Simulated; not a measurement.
## BeZn3Se4, before and after

This trial cell of BeZn3Se4 was written down by chemical analogy (I-42m, No. 121). Its size is a guess.

start.cif

```cif
data_structure
_symmetry_space_group_name_H-M 'I-42m'
_symmetry_Int_Tables_number 121
_cell_length_a 5.3900
_cell_length_b 5.3900
_cell_length_c 10.7800
_cell_angle_alpha 90.000
_cell_angle_beta 90.000
_cell_angle_gamma 90.000
_cell_volume 313.18
loop_
_atom_site_label
_atom_site_type_symbol
_atom_site_symmetry_multiplicity
_atom_site_Wyckoff_symbol
_atom_site_fract_x
_atom_site_fract_y
_atom_site_fract_z
_atom_site_occupancy
Be1 Be 2 a 0.00000 0.00000 0.00000 1
Zn1 Zn 4 d 0.50000 0.00000 0.25000 1
Zn2 Zn 2 b 0.50000 0.50000 0.00000 1
Se1 Se 8 i 0.76100 0.23900 0.11950 1
```

Computed with DFT PBE, scalar-relativistic, plane waves, PAW. Cutoff 420 eV, Gaussian smearing, Γ-centred meshes. Cell and atoms relax first on a coarse mesh, the cell is then made exact in the group found at 0.06 to 0.08 Å, and last on a converged mesh; the steps can't lower the symmetry of their start. No spin polarisation.

end.cif

```cif
data_structure
_symmetry_space_group_name_H-M 'I-42m'
_symmetry_Int_Tables_number 121
_cell_length_a 5.5952
_cell_length_b 5.5952
_cell_length_c 11.1549
_cell_angle_alpha 90.000
_cell_angle_beta 90.000
_cell_angle_gamma 90.000
_cell_volume 349.22
loop_
_atom_site_label
_atom_site_type_symbol
_atom_site_symmetry_multiplicity
_atom_site_Wyckoff_symbol
_atom_site_fract_x
_atom_site_fract_y
_atom_site_fract_z
_atom_site_occupancy
Be1 Be 2 a 0.00000 0.00000 0.00000 1
Zn1 Zn 4 d 0.50000 0.00000 0.25000 1
Zn2 Zn 2 b 0.50000 0.50000 0.00000 1
Se1 Se 8 i 0.76713 0.23287 0.11796 1
```

The symmetry stays I-42m (No. 121). The volume per atom grows by 11.5 %, from 19.6 to 21.8 Å³. The shortest distance goes from 2.23 Å (Be–Se) to 2.26 Å (Be–Se).

```
Volume per atom                          : 21.83 Å³
Density                                  : 4.96 g/cm³
Energy over the elements                 : −0.723 eV/atom
Gap on the 8×8×8 mesh of the 8-atom cell : 1.74 eV
```

The zero of energy is the elements' standard structures at the same level; no fitted shifts are applied. A negative formation energy is needed for stability but isn't enough: competing phases decide.

The last run used Gaussian smearing of 0.02 eV. Kohn–Sham gaps at this level usually fall short of measured ones. The reference form of Se is held partly by dispersion forces, which this level lacks. A later test with randomly moved atoms came back to the same energy, though modes that don't fit the test's cell weren't probed.

Of two of the runs behind this (PBE cell relaxation; inputs of 8 atoms), the shorter needed 32 s of wall time and the longer 4.1 min, on one thread of Intel Xeon at 2.7 GHz. Launch command: `dft run input.yaml --threads 1 --pin off --max-ram 2560MiB --backend cpu --events-out ev --progress --plain --runs-dir out`. The hosts were shared with other jobs. The program was a development build.
